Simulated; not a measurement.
# Competing defect configurations in diamond Ge, charge +2

Calculated with an electronic-structure code (density functional theory, PAW, plane waves); no spin–orbit coupling unless a column names it. Supercell Ge65, charge +2, a = 11.351 Å, b = 11.351 Å, c = 11.351 Å, α = 90.00°, β = 90.00°, γ = 90.00°, the single k point (¼, ¼, ¼) without its symmetry partners. All starts hold the same atoms, so total energies compare directly. Each was relaxed with PBEsol in a fixed cell.

Starts (places in fractions of the cell):
- start 1: Ge started in the widest void at (0.375, 0.375, 0.375)
- start 2: an added Ge started as a split pair with a Ge atom at (0.500, 0.500, 0.500)

Question: Which start is likely to end lowest, and by about how much?

Answer: All starts ended in one structure, by their energies and neighbours.

| start | PBEsol energy above the lowest (eV) | moment (μB; PBEsol) | nearest atoms at the end (Å) |
| --- | --- | --- | --- |
| start 1 | 0.00 | 0 (no spin) | Ge 2.60, Ge 2.60, Ge 2.60, Ge 2.66 |
| start 2 | 0.00 | 0 (no spin) | Ge 2.43, Ge 2.55, Ge 2.55, Ge 2.55 |

In start 2 an atom moved over 1.2 Å, so the end is another structure than the start's name says. PBEsol nearly closes this host's gap, so charges may not sit on the defect.

Nearest atoms count from the first placed atom, else from the first vacant site. Each end is a point of small forces, not tested as a minimum, and a lower structure may exist that no start reached.

Timing: of two timed runs behind this (PBEsol relaxation; inputs of 65 atoms), the shorter took 3.9 s of wall time and the longer 10 s, on one NVIDIA GB200 GPU, with 8 threads of Arm Neoverse V2. Launch command: `dft run in.yaml --threads 8 --pin off --max-ram 118750MiB --runs-dir r --events-out ev --progress --plain --backend cuda --devices 0, --max-vram 170GiB`. The machines were shared, and the program was a development build.
